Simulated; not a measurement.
# Relaxing SnH3

Theory: DFT PBE, scalar-relativistic, plane waves, PAW. Cutoff 420 eV, Γ-centred k mesh, Gaussian smearing, no spin polarisation in the final step.

The start puts SnH3 on the Li3N structure type (P6/mmm, No. 191), with Sn in place of N, H in place of Li, at a guessed volume.

```yaml
crystal:
  lattice:
    - [3.69148, 0.00000, 0.00000]
    - [-1.84574, 3.19692, 0.00000]
    - [0.00000, 0.00000, 3.89598]
  atoms:
    - { symbol: Sn, position: [0.00000, 0.00000, 0.00000] }
    - { symbol: H, position: [0.00000, 0.00000, 0.50000] }
    - { symbol: H, position: [0.33333, 0.66667, 0.00000] }
    - { symbol: H, position: [0.66667, 0.33333, 0.00000] }
```

Cell and atoms relax at zero pressure; the relaxation can't lower the symmetry of the start.

The zero of energy is the elements' standard structures at the same level (H₂ as a molecule); no fitted shifts are applied.

Task: Which crystal results?

Result: It keeps P6/mmm (No. 191). The result has the Li3N structure. Conventional cell: a = 3.802 Å, c = 3.931 Å. Sn is coordinated by 2 H at 1.97 Å and 6 H at 2.20 Å; H on Wyckoff site b (1 atom of the primitive cell) has 2 Sn at 1.97 Å; around H on Wyckoff site c (2 atoms of the primitive cell) lie 3 H at 2.20 Å and 3 Sn at 2.20 Å.

```
Sn H
1.0
     3.80232    0.00000    0.00000
    -1.90116    3.29290    0.00000
     0.00000    0.00000    3.93116
Sn H
1 3
Direct
  0.00000 0.00000 0.00000
  0.00000 0.00000 0.50000
  0.33333 0.66667 0.00000
  0.66667 0.33333 0.00000
```

Task: What are its volume, energy, density and gap?

Result: The volume per atom is 12.31 Å³. The density is 4.11 g/cm³ and the energy over the elements is 0.54 eV/atom. The gap on the 12×12×12 mesh is 0 eV (a metal).

The final run used a 12×12×12 mesh on its 4-atom cell and 0.10 eV smearing. For metals, differences of a few meV/atom aren't resolved. A structure relaxed within its symmetry needn't be a true minimum.

Cost: 3 runs of about 0.75 core-minutes in all, on Arm Neoverse V1 (shared hosts).